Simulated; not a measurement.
input.yaml

```yaml
crystal:
  lattice:
    - [14.0, 0.0, 0.0]
    - [0.0, 14.4, 0.0]
    - [0.0, 0.0, 14.8]
  atoms:
    - { symbol: Sn, position: [0.5, 0.5, 0.5], spin: 2.0 }
  symmetry: { detect: false, time_reversal: true }
hamiltonian:
  xc: blyp
  pseudopotentials:
    kind: paw
    paw:
      Sn: "pseudopotentials/Sn.paw"
basis:
  ecutwfc: 420
  fft_grid_basis: typed
kpoints:
  mp_grid: { grid: [1, 1, 1], shift: [0, 0, 0] }
magnetization:
  spin_polarized: true
scf:
  occupations: { method: fermi_dirac, width: 0.01 }
```

and its output:

```
Engine: dft, aarch64-unknown-linux-gnu
Pseudopotentials: kind: paw
Pseudopotential: Sn, paw, valence charge 14, recommended cutoff 420 eV (normal) 
Functional definition: BLYP
  parameter beta = 0.0042
  parameter a = 0.04918
  parameter b = 0.132
  parameter c = 0.2533
  parameter d = 0.349
  exchange = b88_x(beta = beta)
  correlation = lyp_c(a = a, b = b, c = c, d = d)
Crystal: 1 atoms, lattice volume = 2983.680 Å³
Basis set: ecut = 420 eV, 58327 PW (Γ), exchange–correlation on 192×200×200 points (8 copies of the dense FFT grid, shifted against one another)
Bands: 12, of which v1, the nominal top of the filled ones, is band 7 counted from 1 (6 counted from 0)
Symmetry: 1 space group operations
k-points: 1
Non-local potential: Sn, projectors of the file, l = 0: 2, l = 1: 2, l = 2: 2, l = 3: 2
PAW form: soft (Blöchl's): semilocal exchange-correlation on the pseudo side does not see the compensation charge
PAW frozen core: Sn, regenerated for the run's functional, and the local potential with it (the file was generated under x = pbe(κ = 0.804, μ = 0.2195149727645171), c = pbe(β = 0.06672455060314922))
PAW one-centre angular grid: Sn, 590 points (default); XC on 64 Gauss nodes
Initial density: superposition of atomic densities (neutral atoms: chi_scale 0, normalization atom)
Starting moments: Σ|m| = 2 μB on 1 of 1 site
Initial wavefunctions: pseudopotential atomic-orbital guess
Functional: x = b88, c = lyp
iter 1 solved again at ethr=1.06e-5 eV; its pass at ethr=3.10e-3 eV (dr2=1.48e-3 eV) is discarded
SCF iter   1: F=—  HF=-6037.380954 eV  |F-HF|=—  |Δ(HF+E_count)|=         —  Δρ=9.15e-3 (↑9.15e-3 ↓8.86e-3)  dr2=2.25e-3  dr2_m=2.22e0  M=2.000 μB ∫|m|=2.000 μB  β_m=0.30  ethr=1.06e-5  ⟨swp⟩=5.5  Hψ=261  notcnv=0
eigensolver tolerance schedule calibrated: the retry pair's looser diagonalisation under-reported the residual by θ = 0.34 (0.14/decade); ethr = c·dr2/N_el runs at the constant in force after the calibration composes with the one it found (an armed cap, an earlier calibration), c = 5.2e-2
spin=Collinear: Resta preconditioning applied to the charge; magnetization (m = ρ↑ − ρ↓) channel mixes plain (no charge-response kernel on spin).
SCF iter   2: F=—  HF=-6037.662545 eV  |F-HF|=—  |Δ(HF+E_count)|=   2.82e-1  Δρ=6.47e-3 (↑6.47e-3 ↓6.32e-3)  dr2=8.11e-4  dr2_m=1.12e0  M=2.000 μB ∫|m|=2.000 μB  β_m=0.30  ethr=8.33e-6  ⟨swp⟩=4.0  Hψ=60  notcnv=0
spin-set hold released at iteration 2 (site moments show no strong build): the magnetisation degrees of freedom join the quasi-Newton model from the next iteration; the mixer history was kept
SCF iter   3: F=—  HF=-6037.804280 eV  |F-HF|=—  |Δ(HF+E_count)|=   1.42e-1  Δρ=4.54e-3 (↑4.54e-3 ↓4.54e-3)  dr2=4.48e-5  dr2_m=5.65e-1  M=2.000 μB ∫|m|=2.000 μB  β_m=0.06  ethr=3.00e-6  ⟨swp⟩=5.0  Hψ=68  notcnv=0
SCF iter   4: F=—  HF=-6037.855451 eV  |F-HF|=—  |Δ(HF+E_count)|=   5.12e-2  Δρ=3.67e-3 (↑3.64e-3 ↓3.67e-3)  dr2=4.01e-5  dr2_m=3.65e-1  M=2.000 μB ∫|m|=2.000 μB  β_m=0.36  ethr=1.66e-7  ⟨swp⟩=4.5  Hψ=72  notcnv=0
SCF iter   5: F=—  HF=-6037.946052 eV  |F-HF|=—  |Δ(HF+E_count)|=   9.06e-2  Δρ=7.79e-4 (↑7.19e-4 ↓7.79e-4)  dr2=1.06e-4  dr2_m=1.53e-2  M=2.000 μB ∫|m|=2.000 μB  β_m=0.68  ethr=1.48e-7  ⟨swp⟩=6.0  Hψ=84  notcnv=0
SCF iter   6: F=—  HF=-6037.950260 eV  |F-HF|=—  |Δ(HF+E_count)|=   4.21e-3  Δρ=9.04e-6 (↑9.04e-6 ↓7.08e-6)  dr2=4.65e-6  dr2_m=8.32e-7  M=2.000 μB ∫|m|=2.000 μB  β_m=0.83  ethr=1.48e-7  ⟨swp⟩=6.0  Hψ=74  notcnv=0
SCF iter   7: F=—  HF=-6037.950267 eV  |F-HF|=—  |Δ(HF+E_count)|=   7.36e-6  Δρ=1.54e-5 (↑1.54e-5 ↓5.04e-6)  dr2=1.59e-5  dr2_m=1.41e-6  M=2.000 μB ∫|m|=2.000 μB  β_m=0.70  ethr=1.72e-8  ⟨swp⟩=2.5  Hψ=49  notcnv=0
SCF iter   8: F=—  HF=-6037.950266 eV  |F-HF|=—  |Δ(HF+E_count)|=   1.54e-6  Δρ=1.54e-5 (↑1.54e-5 ↓5.92e-7)  dr2=1.49e-5  dr2_m=1.55e-6  M=2.000 μB ∫|m|=2.000 μB  β_m=0.50  ethr=1.72e-8  ⟨swp⟩=2.0  Hψ=39  notcnv=0
SCF iter   9: F=—  HF=-6037.950265 eV  |F-HF|=—  |Δ(HF+E_count)|=   5.20e-7  Δρ=5.09e-6 (↑5.09e-6 ↓2.38e-7)  dr2=1.63e-6  dr2_m=1.68e-7  M=2.000 μB ∫|m|=2.000 μB  β_m=0.60  ethr=1.72e-8  ⟨swp⟩=1.0  Hψ=24  notcnv=0
Mixer restart at iter 9: flushing history
SCF iter  10: F=—  HF=-6037.950265 eV  |F-HF|=—  |Δ(HF+E_count)|=         —  Δρ=8.78e-7 (↑8.78e-7 ↓7.63e-8)  dr2=4.77e-8  dr2_m=5.20e-9  M=2.000 μB ∫|m|=2.000 μB  β_m=0.60  ethr=3.70e-10  ⟨swp⟩=3.0  Hψ=40  notcnv=0
SCF iter  11: F=—  HF=-6037.950265 eV  |F-HF|=—  |Δ(HF+E_count)|=   3.96e-9  Δρ=1.43e-6 (↑1.43e-6 ↓6.39e-8)  dr2=1.31e-7  dr2_m=1.33e-8  M=2.000 μB ∫|m|=2.000 μB  β_m=0.41  ethr=1.77e-10  ⟨swp⟩=2.5  Hψ=45  notcnv=0  recentre
iter 12 did not close the SCF: its close was put off for the readings that it lacked (scf_convergence_deferred on its scf_iter line)
SCF iter  12: F=-6037.950265 eV  HF=-6037.950265 eV  |F-HF|=3.22e-10  |Δ(HF+E_count)|=   5.19e-9  Δρ=2.46e-7 (↑2.46e-7 ↓4.02e-8)  dr2=3.72e-9  dr2_m=4.37e-10  M=2.000 μB ∫|m|=2.000 μB  β_m=0.52  ethr=1.77e-10  ⟨swp⟩=1.5  Hψ=58  notcnv=0
iter 13 did not close the SCF: its close was put off for the readings that it lacked (scf_convergence_deferred on its scf_iter line)
SCF iter  13: F=-6037.950265 eV  HF=-6037.950265 eV  |F-HF|=1.55e-11  |Δ(HF+E_count)|=  1.53e-10  Δρ=7.13e-8 (↑7.13e-8 ↓1.16e-8)  dr2=3.02e-10  dr2_m=3.82e-11  M=2.000 μB ∫|m|=2.000 μB  β_m=0.55  ethr=1.38e-11  ⟨swp⟩=1.0  Hψ=57  notcnv=0
iter 14 did not close the SCF: its close was put off for the readings that it lacked (scf_convergence_deferred on its scf_iter line)
SCF iter  14: F=-6037.950265 eV  HF=-6037.950265 eV  |F-HF|=1.09e-11  |Δ(HF+E_count)|=  2.00e-11  Δρ=4.21e-8 (↑4.21e-8 ↓2.43e-9)  dr2=1.06e-10  dr2_m=1.26e-11  M=2.000 μB ∫|m|=2.000 μB  β_m=0.39  ethr=1.12e-12  ⟨swp⟩=1.0  Hψ=57  notcnv=0
SCF iter  15: F=-6037.950265 eV  HF=-6037.950265 eV  |F-HF|=3.64e-12  |Δ(HF+E_count)|=    0.00e0  Δρ=1.31e-8 (↑1.31e-8 ↓1.54e-9)  dr2=9.75e-12  dr2_m=1.39e-12  M=2.000 μB ∫|m|=2.000 μB  ethr=1.00e-12  ⟨swp⟩=1.0  Hψ=56  notcnv=0
SCF 1 converged in 15 iterations: F = -6037.950265 eV  dr2 = 9.75e-12
iteration 15: the least curvature of the free energy that was read at this close is 0.624 (0.920 in the run's own bands): not negative
the search or the solves at the SCF's close seem to have found levels that the self-consistency loop had missed (the run counts 1). By its estimate they hold under 1e-12 electrons; where the run keeps them, the occupations were computed again with them
smearing (spin ↑): bands 6 to 8 share 2.000 electrons (bands counted from 0; each is filled to between 0.6665 and 0.6668 of a full level; at each k-point the levels lie within 1.2e-5 eV, against a smearing width of 0.0100 eV). The entropy term TS of this state is 0.0191 eV
SCF converged after 15 iterations
Magnetization: 2.0000 μB (8.0000 up, 6.0000 down)
Absolute magnetization: 2.0069 μB (∫|ρ↑−ρ↓|, with the PAW one-centre terms)
Spin contamination: 0.0003 ħ² per cell (⟨S²⟩ above its minimum at these occupations)
Per-site moments (μB) at R_I (Å): [(1.999849164253786, 5.775)]
Free energy (F): -6037.950265 eV
Harris-Foulkes:  -6037.950265 eV  (|F-HF|=3.64e-12)
Internal energy: -6037.931170 eV  (E = F + TS)
E sigma→0 (E₀):  -6037.940718 eV
Entropy (-TS):   -0.019095 eV (-19.095 meV/atom)
Fermi energy:    -3.752040 eV
--- Per-component energies (eV) ---
  E_band       = -280.892341
  E_kinetic    = 184.534886
  E_local      = -2768.153195  (includes V_loc(G=0)·N_el)
  E_nonlocal   = -33.552677
  E_hartree    = 1387.564033
  E_xc         = -378.283321
  E_vxc        = -91.264868  (∫ρ·V_xc dr)
  E_paw        = -4152.012922  (= ΣΔE_a)
  E_vpaw       = -347.584536  (= ΣTr[D̂ρ^β])
  E_aug_tail   = -0.000000  (compensation charges beyond the density's cutoff)
  E_ewald      = -277.901696
  E_core_change = -0.126277  (= ΣΔE_core)
  E_smearing   = -0.019095  (= −TS)
  E_closure    = 0.000000  (closes the sum)
  Σ components = -6037.950265   (vs F -6037.950265, Δ=0.00e0)
--- Band table (eV) ---
  k-point 0 ↑: bands = ["-25.3783", "-25.3783", "-25.3783", "-25.3783", "-25.3782", "-10.6198", "-3.7590", "-3.7590", "-3.7590", "-0.3723", "0.4820", "0.5276"]
  k-point 0 ↓: bands = ["-25.2303", "-25.2303", "-25.2302", "-25.2302", "-25.2302", "-9.7119", "-2.8473", "-2.8473", "-2.8473", "-0.1327", "0.5819", "0.7065"]
```

The run behind this needed 64 s of wall time on 2 threads (processor not recorded). The program was a development build.
